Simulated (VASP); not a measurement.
# CoO (P-6m2) in VASP: single point with PBE

Aim: the single point of CoO with PBE.

Everything below comes from runs of VASP 6.6.1. Logs are shortened: lines on timing, memory, paths and dates and some standing lists are left out, and cuts for length are marked.

## Step 1: The crystal as given

It takes space group P-6m2 (No. 187, hexagonal). The conventional cell has a = 2.856 Å, b = 2.856 Å, c = 2.788 Å, α = 90.00°, β = 90.00°, γ = 120.00°. Co (site symmetry -6m2) is surrounded by 6 O at 2.16 Å. Around O (site symmetry -6m2) lie 6 Co at 2.16 Å.

Measurements of this composition are mostly on another form, of space group No. 225.

## Step 2: Single point, PBE

INCAR reads:

```
SYSTEM = CoO
ALGO = Normal ; EDIFF = 1E-6
ENCUT = 520 ; GGA = PE
ISIF = 2 ; ISMEAR = 0
LASPH = .True. ; LCHARG = .False.
LREAL = .False. ; LWAVE = .False.
NBANDS = 14 ; NELM = 120
PREC = Accurate ; SIGMA = 0.05
```

KPOINTS reads:

```
k-points
0
Gamma
  8 8 7
  0 0 0
```

POSCAR reads:

```
CoO
1.0
    2.8562992300      0.0000000000      0.0000000000
   -1.4281496100      2.4736276900      0.0000000000
    0.0000000000      0.0000000000      2.7876065300
Co O
1 1
Direct
    0.0000000000      0.0000000000      0.0000000000
    0.6666666667      0.3333333333      0.5000000000
```

Potentials or basis: VASP PAW PBE potentials, release 64 (Co, O).

Started as:

```
> cat potpaw_PBE.64/Co/POTCAR potpaw_PBE.64/O/POTCAR > POTCAR
> mpirun -np 1 vasp_std > vasp.out
```

OUTCAR:

```text
SYSTEM = CoO
   EDIFF = 1E-6
   ENCUT = 520
   GGA = PE
   ISIF = 2
   ISMEAR = 0
   LASPH = .True.
   LREAL = .False.
   NELM = 120
   PREC = Accurate

 ion  position               nearest neighbor table
   1  0.000  0.000  0.000-   2 2.16   2 2.16   2 2.16   2 2.16   2 2.16   2 2.16
   2  0.667  0.333  0.500-   1 2.16   1 2.16   1 2.16   1 2.16   1 2.16   1 2.16

  LATTYP: Found a hexagonal cell.
 ALAT       =     2.8562992300
 C/A-ratio  =     0.9759504539

  Lattice vectors:

 A1 = (   2.8562992300,   0.0000000000,   0.0000000000)
 A2 = (  -1.4281496100,   2.4736276900,   0.0000000000)
 A3 = (   0.0000000000,   0.0000000000,   2.7876065300)

Analysis of symmetry for initial positions (statically):
=====================================================================
 Subroutine PRICEL returns:
 Original cell was already a primitive cell.

 Routine SETGRP: Setting up the symmetry group for a
 hexagonal supercell.

 Subroutine GETGRP returns: Found 12 space group operations
 (whereof 12 operations were pure point group operations)
 out of a pool of 24 trial point group operations.

The static configuration has the point symmetry D_3h.

Analysis of symmetry for dynamics (positions and initial velocities):
=====================================================================
 Subroutine PRICEL returns:
 Original cell was already a primitive cell.

 Routine SETGRP: Setting up the symmetry group for a
 hexagonal supercell.

 Subroutine GETGRP returns: Found 12 space group operations
 (whereof 12 operations were pure point group operations)
 out of a pool of 24 trial point group operations.

The dynamic configuration has the point symmetry D_3h.

 Subroutine INISYM returns: Found 12 space group operations
 (whereof 12 operations are pure point group operations),
 and found     1 'primitive' translations

----------------------------------------------------------------------------------------

                                     Primitive cell

  volume of cell :      19.6956

  direct lattice vectors                    reciprocal lattice vectors
     2.856299230  0.000000000  0.000000000     0.350103375  0.202132277  0.000000000
    -1.428149610  2.473627690  0.000000000     0.000000000  0.404264556  0.000000000
     0.000000000  0.000000000  2.787606530     0.000000000  0.000000000  0.358730685

  length of vectors
     2.856299230  2.856299224  2.787606530     0.404264555  0.404264556  0.358730685

  position of ions in fractional coordinates (direct lattice)
     0.000000000  0.000000000  0.000000000
     0.666666667  0.333333333  0.500000000

  ion indices of the primitive-cell ions
   primitive index   ion index
                 1           1
                 2           2

----------------------------------------------------------------------------------------

 KPOINTS: k-points

Automatic generation of k-mesh.
 Grid dimensions read from file:
 generate k-points for:    8    8    7

 Generating k-lattice:

  Cartesian coordinates                     Fractional coordinates (reciprocal lattice)
     0.043762922  0.025266535  0.000000000     0.125000000  0.000000000  0.000000000
     0.000000000  0.050533070  0.000000000     0.000000000  0.125000000  0.000000000
     0.000000000  0.000000000  0.051247241     0.000000000  0.000000000  0.142857143

  Length of vectors
     0.050533069  0.050533070  0.051247241

  Shift w.r.t. Gamma in fractional coordinates (k-lattice)
     0.000000000  0.000000000  0.000000000

 Subroutine IBZKPT returns following result:
 ===========================================

 Found     40 irreducible k-points:

 Following reciprocal coordinates:
            Coordinates               Weight
  0.000000  0.000000  0.000000      1.000000
  0.125000  0.000000  0.000000      6.000000
  0.250000  0.000000  0.000000      6.000000
  0.375000  0.000000  0.000000      6.000000
  0.500000  0.000000  0.000000      3.000000
  0.125000  0.125000  0.000000      6.000000
[... 16 lines left out ...]
  0.250000  0.000000  0.285714     12.000000
  0.375000  0.000000  0.285714     12.000000
 [... further k-points ...]
   k-points           NKPTS =     40   k-points in BZ     NKDIM =     40   number of bands    NBANDS=     14
   number of dos      NEDOS =    301   number of ions     NIONS =      2
   total plane-waves  NPLWV =  13824
   dimension x,y,z NGX =    24 NGY =   24 NGZ =   24
   dimension x,y,z NGXF=    48 NGYF=   48 NGZF=   48
   ions per type =               1   1
   NGX,Y,Z   is equivalent  to a cutoff of  13.97, 13.97, 14.31 a.u.
   NGXF,Y,Z  is equivalent  to a cutoff of  27.94, 27.94, 28.63 a.u.
 SYSTEM =  CoO
   PREC   = accura    normal or accurate (medium, high low for compatibility)
   ISTART =      0    job   : 0-new  1-cont  2-samecut
   ICHARG =      2    charge: 1-file 2-atom 10-const
   ISPIN  =      1    spin polarized calculation?
   LNONCOLLINEAR =      F non collinear calculations
   LSORBIT =      F    spin-orbit coupling
   LASPH  =      T    aspherical Exc in radial PAW
   ENCUT  =  520.0 eV  38.22 Ry    6.18 a.u.   5.31  5.31  5.18*2*pi/ulx,y,z
   NELM   =    120;   NELMIN=  2; NELMDL= -5     # of ELM steps
   EDIFF  = 0.1E-05   stopping-criterion for ELM
   LREAL  =      F    real-space projection
   EDIFFG = 0.1E-04   stopping-criterion for IOM
   NSW    =      0    number of steps for IOM
   IBRION =     -1    ionic relax: 0-MD 1-quasi-New 2-CG
   NFREE  =      0    steps in history (QN), initial steepest desc. (CG)
   ISIF   =      2    stress and relaxation
   ISYM   =      2    0-nonsym 1-usesym 2-fastsym
   POTIM  = 0.5000    time-step for ionic-motion
   TEBEG  =    0.0;   TEEND  =   0.0 temperature during run
   PSTRESS=    0.0 pullay stress
   NELECT =      15.0000    total number of electrons
   NUPDOWN=      -1.0000    fix difference up-down
   EMIN   =  10.00;   EMAX   =-10.00  energy-range for DOS
   EFERMI =   0.00;   METHOD = LEGACY
   ISMEAR =     0;   SIGMA  =   0.05  broadening in eV -4-tet -1-fermi 0-gaus
   EFERMI_NEDOS =   21; number of points for ismear=-14 and -15
   IALGO  =     38    algorithm
   IMIX   =      4    mixing-type and parameters
     AMIX     =   0.40;   BMIX     =  1.00
     AMIX_MAG =   1.60;   BMIX_MAG =  1.00
  volume/ion in A,a.u.               =       9.85        66.46
  Fermi-wavevector in a.u.,A,eV,Ry     =   1.495026  2.825189 30.410419  2.235103
  Thomas-Fermi vector in A             =   2.607224
   LORBIT       =      0    0 simple, 1 ext, 2 COOP (PROOUT), +10 PAW based schemes
   GGA     = PE    functional components
   LHFCALC =     F    Hartree Fock is set to
   AEXX    =    0.0000 exact exchange contribution
   IVDW    =     0    specifies the selected vdW correction
   LEPSILON=     F    determine dielectric tensor
   LRPA    =     F    only Hartree local field effects (RPA)
 non-spin polarized calculation
 Gauss-broadening in eV      SIGMA  =   0.05
  energy-cutoff  :      520.00
  volume of cell :       19.70
 maximum number of plane-waves:       543
 NGX is ok and might be reduce to    24
   NGX = 11   NGY = 11   NGZ = 11

 number of electron      15.0000006 magnetization

 Free energy of the ion-electron system (eV)
  ---------------------------------------------------
  ext. energy  EPLUGINS =         0.00000000
  ---------------------------------------------------
  free energy    TOTEN  =       -12.26675930 eV

  energy without entropy =      -12.25998149  energy(sigma->0) =      -12.26337040

 E-fermi :   7.2886     XC(G=0): -12.3542

 val. band max:        7.2738567701   @ k =   0.2500   0.1250   0.0000
 cond. band min:       7.2980259714   @ k =   0.2500   0.0000   0.0000
 fundamental gap:      0.0241692013
 Fermi energy:         7.2886384601

 k-point     1 :       0.0000    0.0000    0.0000
  band No.  band energies     occupation
      1     -12.7669      2.00000
      2       3.3646      2.00000
      3       3.3646      2.00000
      4       3.7476      2.00000
      5       4.7471      2.00000
      6       6.7737      2.00000
      7       6.7737      2.00000
      8       7.4763      0.00000
      9       7.4763      0.00000
     10       8.3244      0.00000
     11      22.1992      0.00000
     12      23.9388      0.00000
     13      23.9388      0.00000
     14      25.7899      0.00000

 k-point     2 :       0.1250    0.0000    0.0000
  band No.  band energies     occupation
      1     -12.6233      2.00000
      2       2.6877      2.00000
      3       3.4057      2.00000
      4       3.5900      2.00000
      5       4.8816      2.00000
      6       6.7501      2.00000
      7       7.0091      2.00000
      8       7.1296      1.99999
      9       7.4160      0.00031
     10       9.2592      0.00000
     11      21.9216      0.00000
     12      22.4338      0.00000
     13      24.1591      0.00000
     14      25.5432      0.00000

 k-point     3 :       0.2500    0.0000    0.0000
  band No.  band energies     occupation
      1     -12.2556      2.00000
      2       1.3908      2.00000
      3       3.2849      2.00000
      4       3.4952      2.00000
      5       5.1106      2.00000
      6       6.6936      2.00000
      7       6.8647      2.00000
      8       7.2980      0.79061
      9       7.4962      0.00000
     10      10.7812      0.00000
     11      19.4120      0.00000
     12      22.6051      0.00000
     13      24.5028      0.00000
     14      25.1189      0.00000
[... 324 lines left out ...]
 k-point    23 :       0.2500    0.0000    0.2857
  band No.  band energies     occupation
      1     -11.8521      2.00000
      2       1.0022      2.00000
      3       2.1181      2.00000
      4       3.2962      2.00000
      5       5.6291      2.00000
      6       6.4738      2.00000
      7       6.7438      2.00000
      8       7.3409      0.13946
      9       7.8292      0.00000
     10      12.7765      0.00000
     11      18.7042      0.00000
     12      20.8102      0.00000
     13      24.4079      0.00000
     14      24.9721      0.00000

 k-point    24 :       0.3750    0.0000    0.2857
  band No.  band energies     occupation
      1     -11.5419      2.00000
      2       0.8227      2.00000
      3       1.6652      2.00000
      4       3.0485      2.00000
      5       5.6376      2.00000
      6       6.7555      2.00000
      7       6.8398      2.00000
      8       7.5464      0.00000
      9       7.8740      0.00000
     10      13.5844      0.00000
     11      17.1376      0.00000
     12      20.9794      0.00000
     13      23.0954      0.00000
     14      23.3003      0.00000

 [... further k-points ...]
[... 5 lines left out ...]
  --------------------------------------------------------------------------------------
  -------------------------------------------------------------------------------------
  Total       -2.1739976     -2.1739976     -2.7781143     -0.0000000      0.0000000      0.0000000
  in kB     -176.8479918   -176.8479912   -225.9910168     -0.0000004      0.0000000      0.0000000
  external PRESSURE =    -193.2289999 kB  Pullay stress =       0.0000000 kB

 VOLUME and BASIS-vectors are now :
 -----------------------------------------------------------------------------
  energy-cutoff  :      520.00
  volume of cell :       19.70
      direct lattice vectors                 reciprocal lattice vectors
     2.856299230  0.000000000  0.000000000     0.350103375  0.202132277  0.000000000
    -1.428149610  2.473627690  0.000000000     0.000000000  0.404264556  0.000000000
     0.000000000  0.000000000  2.787606530     0.000000000  0.000000000  0.358730685

 POSITION                                       TOTAL-FORCE (eV/Angst)
 -----------------------------------------------------------------------------------
      0.00000      0.00000      0.00000         0.000000      0.000000      0.000000
      1.42815      0.82454      1.39380        -0.000000      0.000000      0.000000
 -----------------------------------------------------------------------------------
    total drift:                               -0.000000      0.000000      0.000000

  FREE ENERGIE OF THE ION-ELECTRON SYSTEM (eV)
  ---------------------------------------------------
  free  energy   TOTEN  =       -12.2667593038 eV

  energy  without entropy=      -12.2599814940  energy(sigma->0) =      -12.26337040
```

It took 7.4 s on 1 thread of Intel Xeon Platinum 8488C (Sapphire Rapids), shared host; peak memory 0.13 GiB.

What came out:

| Property | Result |
| --- | --- |
| Free energy | -12.2668 eV |
| Pressure | -19.3 GPa |
| Band gap on the k mesh | none (metal or under the smearing width) |

Caveat: so large a pressure means that the cell lies far from this level's equilibrium, or that cutoff or potentials fall short; an odd number of electrons without spin polarisation forces a metal; a magnetic or distorted state may lie lower; the run has no spin polarisation; semilocal functionals often make such compounds metallic where correlation or magnetic order opens a gap, which also shifts bond lengths. With open d or f shells a metallic result of PBE can be an artefact of self-interaction; +U or a hybrid may open a gap.
